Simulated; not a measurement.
Method: DFT PBE, scalar-relativistic, plane waves, PAW. Cutoff 420 eV, Γ-centred meshes of about 0.25 Å⁻¹ or finer for metals and 0.3 Å⁻¹ for insulators (2π included), Gaussian smearing. These runs have no spin polarisation.

All energies are static (0 K, no zero-point motion).

Two relaxed structures of Hf₂TiO₅:

A.

```cif
data_structure
_symmetry_space_group_name_H-M 'Cmmm'
_symmetry_Int_Tables_number 65
_cell_length_a 5.4805
_cell_length_b 8.6960
_cell_length_c 5.3111
_cell_angle_alpha 90.000
_cell_angle_beta 90.000
_cell_angle_gamma 90.000
_cell_volume 253.12
loop_
_atom_site_label
_atom_site_type_symbol
_atom_site_symmetry_multiplicity
_atom_site_Wyckoff_symbol
_atom_site_fract_x
_atom_site_fract_y
_atom_site_fract_z
_atom_site_occupancy
Hf1 Hf 4 e 0.25000 0.75000 0.00000 1
Ti1 Ti 2 c 0.50000 0.00000 0.50000 1
O1 O 8 n 0.50000 0.84270 0.24832 1
O2 O 2 d 0.00000 0.00000 0.50000 1
```

B.

```cif
data_structure
_symmetry_space_group_name_H-M 'P4/mmm'
_symmetry_Int_Tables_number 123
_cell_length_a 3.7211
_cell_length_b 3.7211
_cell_length_c 5.8167
_cell_angle_alpha 90.000
_cell_angle_beta 90.000
_cell_angle_gamma 90.000
_cell_volume 80.54
loop_
_atom_site_label
_atom_site_type_symbol
_atom_site_symmetry_multiplicity
_atom_site_Wyckoff_symbol
_atom_site_fract_x
_atom_site_fract_y
_atom_site_fract_z
_atom_site_occupancy
Hf1 Hf 1 c 0.50000 0.50000 0.00000 1
Hf2 Hf 1 b 0.00000 0.00000 0.50000 1
Ti1 Ti 1 d 0.50000 0.50000 0.50000 1
O1 O 4 i 0.50000 0.00000 0.29829 1
O2 O 1 a 0.00000 0.00000 0.00000 1
```

Question: Which is lower in energy, and by how much?

Answer: B is lower, by 112 meV/atom. A has space group Cmmm (No. 65), 15.8 Å³/atom and no gap on its mesh; B has space group P4/mmm (No. 123), 10.1 Å³/atom and no gap. Counting O atoms around Hf and Ti (those within 1.25 times the shortest such distance or 1.15 times the sum of covalent radii; a slash parts the counts of unlike sites), A has Hf 4, Ti 4 and B has Hf 8/12, Ti 8. The denser one is the lower, and pressure would at first widen the difference. In A, Hf has 4 O at 2.07 Å and 2 Hf at 2.74 Å; Ti is surrounded by 4 O at 1.91 Å and 2 O at 2.74 Å; O on a site of symmetry m has 1 Ti at 1.91 Å and 2 Hf at 2.07 Å; 1 more site not described. In B, around Hf on its first site lie 12 O at 2.54–2.63 Å and 2 Ti at 2.91 Å; around Ti lie 8 O at 2.20 Å, 4 Hf at 2.63 Å and 2 Hf at 2.91 Å; O on a site of symmetry 2mm is surrounded by 2 Hf at 2.20 Å, 2 Ti at 2.20 Å, 1 O at 2.35 Å, 2 Hf at 2.54 Å and 6 O at 2.54–2.63 Å; 2 more sites not described. Both come from trial cells of a structure search, whose lowest cell (Pm, 11.3 Å³/atom) lies 0.35 eV/atom below the lower of the two.

These runs have no spin–orbit coupling, which can matter for Hf. In such compounds of Ti a zero gap at this level may well be an artefact, since no Hubbard U is applied. With atoms moved at random, B (by 0.35 eV/atom) fell into a lower structure. A had no clear such test and can be a saddle point. Some structure types and database cells were kept out of the candidates from the start, so a known form may be missing.

Wall time of the runs, where recorded: PBE cell relaxation (3 runs, 8 atoms), 1.8 to 9.4 min each on one thread; PBE phonon run, 14 min on 3 threads. They ran on Intel Xeon Platinum 8259CL (Skylake/Cascade Lake). Launch command of the longest: `dft run input.yaml --threads 3 --pin off --max-ram 7680MiB --backend cpu --events-out ev --progress --plain --runs-dir out`. Each time covers all that its run computed. The hosts were shared, so the times are rough. The program was a development build.
